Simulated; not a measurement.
A single-point run of the program (plane waves, PAW) on B4SbAs3, ordered on the zincblende lattice (Amm2) with 8 atoms a cell, with the lines that name the functional removed. Cell and atoms come from a relaxation with r2SCAN.

```xyz
8
Lattice="3.4696 0.0000 0.0000 0.0000 3.4707 4.9103 0.0000 -3.4707 4.9103" Properties=species:S:1:pos:R:3 pbc="T T T"
As    0.0000    0.0000    0.0159
As    1.7348   -1.7182    2.4535
As    1.7348    1.7182    2.4535
Sb    0.0000    0.0000    4.9029
B     1.7348    0.0000    8.6010
B     0.0000    1.8057    6.1852
B     0.0000   -1.8057    6.1852
B     1.7348    0.0000    3.5752
```

```
scf.n_extra_bands = 6 over 36 filled bands (N_el = 72.0): the run solves 42 bands
Crystal: 8 atoms, lattice volume = 118.259 Å³
Basis set: ecut = 500 eV, 2997 PW (Γ)
Symmetry: 4 space group operations
Space group: Amm2 (ITA 38)
k-points: 35 of 128 (time reversal used)
SCF converged after 7 iterations
Free energy (F): -21718.619014 eV
Fermi energy:    11.025862 eV
--- Per-component energies (eV) ---
  E_band       = -835.397695
  E_kinetic    = 707.013273
  E_local      = -6744.297533
  E_nonlocal   = -1595.211384
  E_hartree    = 3579.890127
  E_xc         = -474.235897
  E_vxc        = -518.459997
  E_paw        = -10473.081297
  E_vpaw       = 128.490733
  E_vtau       = 27.294893
  E_ewald      = -6714.756325
  E_core_change = -3.939955
--- Forces (eV/Å), atoms counted from 1 ---
  atom   1  As      0.00000      0.00000      0.00592
  atom   2  As      0.00000      0.00157      0.00363
  atom   3  As      0.00000    -0.00157      0.00363
  atom   4  Sb      0.00000      0.00000      0.00489
  atom   5  B       0.00000      0.00000    -0.00169
  atom   6  B       0.00000    -0.00348    -0.00854
  atom   7  B       0.00000      0.00348    -0.00854
  atom   8  B       0.00000      0.00000      0.00071
--- Stress (GPa, compression-positive) ---
       -0.134624       0.000000       0.000000
        0.000000       0.037758       0.000000
        0.000000       0.000000       0.086781
  P = ⅓ Tr σ = -0.0034 GPa (-0.034 kbar)
--- Band table (eV; the first three rows and the last of 35) ---
  k-point 0: bands = […, 8.8654, 8.8924, 9.1940, 10.8535, 10.8832, 11.0259, 12.1703, 12.3954, 13.0636, 13.4331, …]
  k-point 1: bands = […, 8.2785, 8.8871, 9.0306, 9.1454, 10.4405, 10.6004, 12.4473, 13.2487, 13.7237, 13.8954, …]
  k-point 2: bands = […, 7.3181, 7.6404, 9.3054, 9.3092, 9.9396, 10.1502, 13.0262, 13.2496, 13.3537, 14.5092, …]
  k-point 34: bands = […, 6.6402, 6.7726, 8.5445, 8.8981, 9.1086, 9.3667, 12.1278, 12.2495, 12.3720, 12.4619, …]
```

The file bands.tsv (bands near the Fermi energy, numbered from 0, rounded):
```tsv
# k_distance	band_31	band_32	band_33	band_34	band_35	band_36	band_37	band_38	band_39
# fermi_ev = 11.025862
# [0, 0, 0] at k_distance = 0.000000
# [0, 0.5, 0.5] at k_distance = 0.639794
# [0, 0.6251043147, 0.3748956853] at k_distance = 0.866278
# [0, 0.3748956853, -0.3748956853] at k_distance = 1.649753
# [0.5, 0, 0] at k_distance = 2.781340
# [0.5, 0.3748956853, -0.3748956853] at k_distance = 3.460038
# [0.5, 0.6251043147, 0.3748956853] at k_distance = 4.243513
# [0.5, 0.5, 0.5] at k_distance = 4.469998
# [0, 0.5, 0] at k_distance = 5.531615
# [0, 0.197917, 0.197917] at k_distance = 5.989087
# levels_relative_to = fermi_ev
0.000	-2.133	-1.832	-0.172	-0.143	0.000	1.144	1.370	2.038	2.407
0.640	-3.301	-2.904	-2.613	-2.587	-1.578	1.406	1.511	2.969	3.519
0.866	-3.148	-3.126	-2.728	-2.572	-1.128	2.066	2.221	2.558	3.827
1.650	-3.148	-3.126	-2.728	-2.572	-1.128	2.066	2.221	2.558	3.827
2.781	-5.482	-5.328	-5.161	-2.593	-1.882	2.953	3.733	5.057	5.129
3.460	-4.347	-3.501	-2.737	-2.454	-2.261	1.382	1.549	2.069	2.175
4.244	-4.347	-3.501	-2.737	-2.454	-2.261	1.382	1.549	2.069	2.175
4.470	-4.253	-2.481	-2.128	-1.917	-1.659	1.102	1.224	1.346	1.436
5.532	-3.385	-1.721	-1.717	-1.086	-0.876	2.000	2.224	2.328	3.483
5.989	-2.517	-1.974	-1.174	-0.994	-0.746	0.996	1.981	2.651	2.667
```
In order the rows are Γ, Y, C₀, Σ₀, Z, A₀, E₀, T, S, Γ–Y (0.40).

**Question.** Which level of theory was used?
A. PBE
B. LDA
C. r2SCAN
D. r2SCANh

**Answer.** C. r2SCAN. The term E_vtau belongs to a meta-GGA, which reads the kinetic-energy density. There is no exchange loop, so no exact exchange. The stress vanishes on a cell relaxed with r2SCAN. r2SCAN gives an indirect gap of 1.00 eV, from Γ to Γ–Y (0.40 of the way from Γ); the least direct gap is 1.14 eV at Γ. The log narrows the family; the member has to be judged from the numbers.

Command: `dft run input.yaml --threads 4 --pin off --max-ram 6451MiB --backend cpu --events-out ev --progress --plain --runs-dir out`. It took 17 s on 4 threads of AMD EPYC (Zen 3), on a shared host, load about 0.9 per core; peak host memory 0.71 GiB.

Simulation only: spin-unpolarised, and no claim that this is the phase found in nature.

Spin-orbit coupling is left out, which matters wherever the heavy atoms make up the band edges.
